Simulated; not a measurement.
## Calculated gradients around a point defect for ZrO2 with carbon replacing Zr

Defect: carbon replacing Zr, neutral cell, 48 atoms; a supercell of ZrO2 (space group Pca2_1) built from a structure deposited in the COD, with the ions relaxed around the defect (PBE).

```
CELL_PARAMETERS angstrom
-5.26000 5.06800 5.07700
5.26000 -5.06800 5.07700
5.26000 5.06800 -5.07700
ATOMIC_POSITIONS crystal
C 0.84551 0.80862 0.92590
Zr 0.24890 0.36338 0.85091
Zr 0.23742 0.85466 0.34353
Zr 0.74539 0.36132 0.36232
Zr 0.26495 0.14413 0.14297
Zr 0.75745 0.63728 0.16106
Zr 0.75008 0.13258 0.65200
Zr 0.27609 0.65544 0.65711
Zr 0.50795 0.61800 0.37583
Zr 0.00002 0.10819 0.36947
Zr 0.01658 0.59486 0.86622
Zr 0.50880 0.11149 0.87093
Zr 0.48427 0.38870 0.61586
Zr 0.98473 0.89633 0.62756
Zr 0.98821 0.39026 0.13176
Zr 0.49369 0.89442 0.12658
O 0.89149 0.76613 0.80118
O 0.44200 0.29726 0.79975
O 0.39262 0.75093 0.26763
O 0.90417 0.25204 0.27574
O 0.21505 0.36238 0.20913
O 0.72656 0.87397 0.22314
O 0.73156 0.38883 0.70601
O 0.22230 0.88244 0.71186
O 0.48178 0.51313 0.10669
O 0.94815 0.96987 0.06399
O 0.98848 0.52714 0.60819
O 0.46913 0.01749 0.59472
O 0.70938 0.67850 0.91346
O 0.16215 0.12938 0.89357
O 0.16100 0.63107 0.39791
O 0.65892 0.12644 0.39810
O 0.22909 0.38421 0.61352
O 0.72171 0.88142 0.58523
O 0.73464 0.38936 0.13262
O 0.22215 0.87826 0.10075
O 0.51540 0.36615 0.37964
O 0.01531 0.86544 0.38534
O 0.02074 0.36697 0.88371
O 0.51186 0.87809 0.89203
O 0.25268 0.13104 0.38555
O 0.77089 0.63354 0.41083
O 0.75947 0.15945 0.89900
O 0.27716 0.62850 0.90225
O 0.46800 0.60359 0.58652
O 0.98841 0.12297 0.59954
O 0.97046 0.61270 0.09154
O 0.47924 0.12365 0.10088
```

Atom numbers follow the list; atoms alike are taken as one site, whose name carries the number of the first.

The defect sits at fractional position (0.8455, 0.8086, 0.9259).

The numbers come from a DFT calculation (r2SCAN, plane waves and PAW, scalar-relativistic, 500 eV cutoff, Γ-centred 3×3×3 k-points, Fermi–Dirac smearing 0.01 eV).

C_Q = eQV_zz/h, which is 24.18 MHz for Q = 1 b and V_zz = 10²¹ V/m²; η = (V_xx − V_yy)/V_zz.

Moments used: Q(17O) = -25.58 mb; Q(91Zr) = -176.0 mb. A dash for C_Q marks nuclei without such a moment.

The last gradient column comes from a run on the pure host: its own cell of 12 atoms at the same lattice, r2SCAN, 5×5×5 k-points, ions relaxed with PBE. Small differences can come from the two k-meshes.

Q: List the sites by distance from the defect with their parameters.

A: The run is not spin-polarised.

| site | atoms alike | distance (Å) | V_zz (10²¹ V/m²) | η | C_Q (MHz) | V_zz (η) in the pure host |
| --- | --- | --- | --- | --- | --- | --- |
| C | 1 | 0.00 | 2.70 | 0.15 | – | Zr 4.49 (0.82) |
| O26 | 1 | 1.28 | 12.33 | 0.62 | -7.63 | -2.62 (0.66) |
| O29 | 1 | 1.29 | 13.40 | 0.68 | -8.29 | -2.62 (0.66) |
| O17 | 1 | 1.31 | 13.37 | 0.90 | -8.27 | -2.62 (0.66) |
| O47 | 1 | 2.86 | 2.20 | 0.17 | -1.36 | 2.22 (0.22) |
| Zr11 | 1 | 2.86 | 6.40 | 0.41 | -27.2 | 4.49 (0.82) |
| O36 | 1 | 2.89 | 2.21 | 0.36 | -1.36 | 2.22 (0.22) |
| O45 | 1 | 3.00 | -3.60 | 0.50 | 2.23 | 2.22 (0.22) |
| Zr6 | 1 | 3.09 | 11.85 | 0.46 | -50.4 | 4.49 (0.82) |
| O22 | 1 | 3.15 | -2.54 | 0.62 | 1.57 | -2.62 (0.66) |
| O40 | 1 | 3.17 | -2.88 | 0.88 | 1.78 | 2.22 (0.22) |
| O34 | 1 | 3.19 | -2.78 | 0.62 | 1.72 | 2.22 (0.22) |
| Zr13 | 1 | 3.33 | 12.60 | 0.38 | -53.6 | 4.49 (0.82) |
| Zr2 | 1 | 5.06 | -4.08 | 0.22 | 17.4 | 4.49 (0.82) |
| O32 | 1 | 5.42 | -2.57 | 0.62 | 1.59 | -2.62 (0.66) |

The nearest sites are listed, then the nearest (where missing) and the farthest of each element, and those where the tensor moves most: 15 of 48 sites, with |V_zz| up to 15.06 on the others.

Against the pure host, among the host's own atoms, the gradient tensor moves most on Zr6 at 3.09 Å, by 14.12 along its most changed direction (V_zz from 4.49 to 11.85, now along another axis); on O32, the farthest listed (5.42 Å), it moves by 0.62. On O26, O29, O17, Zr11, O45, Zr6, O40, O34, Zr13 and Zr2 the largest value lies along another axis than in the host, so the two V_zz can't be compared directly.

The impurity has 3 O at 1.28–1.31 Å. It stands 1.2 Å off the host's site.

The defect repeats with the cell of 48 atoms, so it feels its images. Zr2 and O32 lie about as near to a second image as to the first, so V_zz and η there (zeros too) aren't those beside a lone defect. Without spin–orbit coupling (the program notes it for Zr) the gradients can shift by some per cent, and by up to a factor of two, as the program warns. Where η is near 1 the sign of V_zz means little. At these positions the forces reach 0.4 eV/Å with r2SCAN.

Timing: of two timed runs behind this (inputs of 12 to 48 atoms), the shorter needed 76 s of wall time and the longer 3 min, on 1 to 4 threads of Arm Neoverse V1 or Arm Neoverse V2. Launch command of the longer: `dft run input.yaml --threads 4 --pin off --max-ram 8192MiB --backend cpu --events-out ev --progress --plain --runs-dir out`. The machines were shared, so the times are rough. The program was a development build.
